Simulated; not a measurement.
Theory: DFT PBE, scalar-relativistic, plane waves, PAW. All cells share a 420 eV cutoff and Γ-centred k meshes spaced about 0.3 Å⁻¹ or finer (0.25 for metals, 2π included). Collinear spin where magnetic atoms keep a moment.

Temperature and zero-point effects are left out.

Compare these two cells of K₃RuO₃, each relaxed at this level.

A. (ferromagnetic moments up to 0.5 μB)

Space group Cmcm (No. 63). a = 9.288 Å, b = 11.174 Å, c = 5.580 Å, α = 90.00°, β = 90.00°, γ = 90.00°
```json
{"atom": "K", "site": "4c", "symmetry": "m2m", "x": "0.5000", "y": "0.8923", "z": "0.2500"}
{"atom": "K", "site": "8g", "symmetry": "..m", "x": "0.2065", "y": "0.8846", "z": "0.7500"}
{"atom": "Ru", "site": "4c", "symmetry": "m2m", "x": "0.5000", "y": "0.3018", "z": "0.2500"}
{"atom": "O", "site": "4c", "symmetry": "m2m", "x": "0.5000", "y": "0.1329", "z": "0.2500"}
{"atom": "O", "site": "8g", "symmetry": "..m", "x": "0.1793", "y": "0.8669", "z": "0.2500"}
```

B. (ferromagnetic moments up to 0.5 μB)

Space group P6_3/m (No. 176). a = 7.969 Å, b = 7.969 Å, c = 5.569 Å, α = 90.00°, β = 90.00°, γ = 120.00°
```csv
atom,site,symmetry,x,y,z
K,6h,m..,0.7535,0.1227,0.2500
Ru,2c,-6..,0.3333,0.6667,0.2500
O,6h,m..,0.1403,0.4110,0.2500
```

Question: Which form is favoured at zero pressure, and by what margin per atom?

Answer: A is lower, by 33 meV/atom. A has space group Cmcm (No. 63), 20.7 Å³/atom and a gap of 0.36 eV on its mesh; B has space group P6_3/m (No. 176), 21.9 Å³/atom and no gap. Counting O atoms around K and Ru (those within 1.25 times the shortest such distance or 1.15 times the sum of covalent radii, 1.27 where that leaves under three; a plus sign parts nearer from farther groups), A has K 5, Ru 3 and B has K 4+1, Ru 3. The denser one is the lower, and pressure would at first widen the difference. In A, K on a site of symmetry m2m is surrounded by 3 O at 2.69–2.80 Å, 2 O at 2.99 Å and 2 Ru at 3.53 Å; around Ru lie 3 O at 1.82–1.89 Å and 8 K at 3.43–3.53 Å; O on a site of symmetry m2m has 1 Ru at 1.89 Å and 5 K at 2.69–2.80 Å; 2 more sites not described. In B, K has 4 O at 2.73–2.80 Å, 1 O at 3.34 Å and 3 Ru at 3.49–3.50 Å; around Ru lie 3 O at 1.84 Å and 9 K at 3.49–3.50 Å; around O lie 1 Ru at 1.84 Å and 4 K at 2.73–2.80 Å. Both come from trial cells of a structure search.

Kohn–Sham gaps at this level usually fall short of measured ones. The magnetic state reached may not be the lowest. Small gaps are read on the mesh alone, and bands can cross between its points. With atoms moved at random, A came back. B had no clear such test and can be a saddle point. Some structure types and database cells were kept out of the candidates from the start, so a known form may be missing.

Of two of the runs behind this (PBE cell relaxation; inputs of 14 atoms), the shorter needed 7.2 min of wall time and the longer 9 min, on one thread of Intel Xeon 6975P-C (Granite Rapids). Launch command: `dft run input.yaml --threads 1 --pin off --max-ram 2560MiB --backend cpu --events-out ev --progress --plain --runs-dir out`. The hosts were shared, so the times are rough. The program was a development build.
